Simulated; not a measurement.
PbS, NiAs type at its r2SCAN geometry, run in a PAW code at 2 levels of theory. No spin polarisation and no zero-point or thermal motion; the cell was built from a prototype and may be hypothetical.

The r2SCAN input:
```yaml
crystal:
  lattice:
    - [4.1234513013, 0.0, 0.0]
    - [-2.0617256507, 3.5710135782, 0.0]
    - [0.0, 0.0, 7.3337316572]
  atoms:
    - { symbol: Pb, position: [0.0, 0.0, 0.0] }
    - { symbol: Pb, position: [0.0, 0.0, 0.5] }
    - { symbol: S, position: [0.3333333333, 0.6666666667, 0.25] }
    - { symbol: S, position: [0.6666666667, 0.3333333333, 0.75] }
kpoints:
  mp_grid: { grid: [12, 12, 4] }
  band_path:
    path:
      - [0.0, 0.0, 0.0]
      - [0.5, 0.0, 0.0]
      - [0.3333333333, 0.3333333333, 0.0]
      - [0.0, 0.0, 0.5]
      - [0.5, 0.0, 0.5]
      - [0.3333333333, 0.3333333333, 0.5]
    npoints: 1
hamiltonian:
  xc: r2scan
scf:
  occupations: { method: fermi_dirac, width: 0.02 }
  n_extra_bands: 5
output:
  forces: true
  stress: true
  eigenvalues: true
```

Main results, then, where recorded, the levels near the gap in eV from the Fermi energy (columns number the bands from 0), one row a point of the path (Γ, M, K, A, L, H):
```
Crystal: 4 atoms, lattice volume = 107.988 Å³
Symmetry: 24 space group operations
Space group: P63/mmc (ITA 194)
```
```
Basis set: ecut = 500 eV, 2721 PW (Γ)
k-points: 57 of 576
SCF 1 converged in 7 iterations: F = -25655.739496 eV  dr2 = 4.71e-9
Free energy (F): -25655.739496 eV
Internal energy: -25655.739491 eV  (E = F + TS)
E sigma→0 (E₀):  -25655.739494 eV
Entropy (-TS):   -0.000005 eV (-0.001 meV/atom)
Fermi energy:    8.359925 eV
--- Stress (GPa, compression-positive) ---
       -0.013467       0.000000       0.000000
        0.000000      -0.013467       0.000000
        0.000000       0.000000      -0.017674
  P = ⅓ Tr σ = -0.0149 GPa (-0.149 kbar)
```
```tsv
band_16	band_17	band_18	band_19	band_20	band_21	band_22
-2.551	-2.115	-2.115	-0.105	0.135	3.103	3.103
-3.681	-2.268	-2.141	-1.337	0.132	1.735	2.428
-4.173	-4.039	-4.039	-0.402	2.704	2.704	2.849
-2.330	-2.330	-1.937	-1.937	2.512	2.512	3.166
-3.210	-3.210	-3.103	-3.103	2.526	2.526	2.708
-2.652	-2.652	-2.525	-2.525	0.428	0.428	3.589
```

With r2SCAN the valence top lies at Γ and the conduction bottom at M, 0.237 eV higher; the smallest vertical gap, at Γ, is 0.240 eV. Least and direct gap differ so little that the kind isn't settled. The lowest empty level at Γ lies only 3 meV higher, so the place of the conduction bottom isn't settled.

PBE0. Against the first input these blocks differ (the band path and keys that only write files left aside):
```yaml
kpoints:
  mp_grid: { grid: [6, 6, 2] }
hamiltonian:
  xc: pbe0
scf:
  occupations: { method: fixed }
  n_extra_bands: 5
```

```
Basis set: ecut = 420 eV, 2065 PW (Γ)
k-points: 14 of 72
SCF 1 converged in 6 iterations: F = -25618.878728 eV  dr2 = 4.35e-9
SCF 2 stopped early in 6 iterations: F = -25621.381757 eV  dr2 = 3.10e-6
hybrid outer 1: dexx = +3.195e-2 eV, tail = 3.80e-5 eV
SCF 3 converged in 5 iterations: F = -25621.381520 eV  dr2 = 4.60e-9
hybrid outer 2: dexx = +8.248e-7 eV, tail = 2.27e-8 eV, Δε = 1.66e-3 eV
Free energy (F): -25621.381520 eV
Fermi energy:    7.857464 eV
--- Stress (GPa, compression-positive) ---
        0.027345       0.000000       0.000000
        0.000000       0.027345       0.000000
        0.000000       0.000000      -0.340314
  P = ⅓ Tr σ = -0.0952 GPa (-0.952 kbar)
```
```tsv
band_16	band_17	band_18	band_19	band_20	band_21	band_22
-2.795	-2.306	-2.306	0.000	0.900	4.188	4.188
-4.034	-2.470	-2.275	-1.404	0.946	2.729	3.468
-4.568	-4.375	-4.375	-0.374	3.767	3.767	3.865
-2.547	-2.547	-2.041	-2.041	3.467	3.467	4.237
-3.468	-3.468	-3.389	-3.389	3.490	3.490	3.728
-2.876	-2.876	-2.691	-2.691	1.292	1.292	4.660
```

The PBE0 gap is direct at Γ: 0.90 eV. The mean stress, -0.1 GPa, is small, and the program warns that its thresholds are loose for a hybrid's stress.

The hybrids run on coarser meshes, which limits their stresses and small splittings of levels.

Totals of different functionals can't be compared.

Spin-orbit coupling is left out; in compounds of Pb, Bi, Tl or Hg it can lower a gap by up to about 1 eV, split its edges or invert the bands.

Wall-clock times with 4 atoms in the input: PBE band structure, 6.7 s; r2SCAN single point, 13 s; r2SCAN relaxation, 16 s; PBE relaxation, 39 s; PBE0 single point, 82 s. They ran on 2 threads of Arm Neoverse V1. Launch command: `dft run input.yaml --threads 2 --pin off --max-ram 2211MiB --backend cpu --events-out ev --progress --plain --runs-dir out`. This isn't a like-for-like benchmark. The hosts were shared, and the program was a development build.
